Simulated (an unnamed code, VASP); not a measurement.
# Two plane-wave programs on Fe

```xyz
2
Lattice="2.3971 0.0000 0.0000 -1.1986 2.0760 0.0000 0.0000 0.0000 3.7909" Properties=species:S:1:pos:R:3 pbc="T T T"
Fe    0.0000    1.3840    0.9477
Fe    1.1986    0.6920    2.8432
```

Alike in both runs: task single point; functional PBEsol; k mesh 17 × 17 × 9; occupations fermi-dirac, width 0.1 eV; no spin polarisation.

|  | VASP | unnamed code |
| --- | --- | --- |
| version | VASP 6.6.1 | unnamed code |
| potentials or method | VASP PAW PBE potentials, release 64 (Fe) | plane waves (420 eV) with PAW, scalar-relativistic |
| plane-wave cutoff (eV) | 520 | 420 |
| valence electrons in the cell | 16 | 32 |

```csv
,VASP,unnamed code,unnamed code less VASP
pressure (GPa),13.9,14.4,+0.56
largest component of the traceless stress (GPa),0.33,0.49,+0.166
```

The two sets of potentials don't hold the same shells in valence. The unnamed code warned: «pseudo_functional_mismatch».

Caveats: the PAW data sets were made with another functional, which shifts forces and pressure a little (VASP); the run has no spin polarisation. Spin polarisation is off, so any magnetic state and its effect on volume and gap are missing.
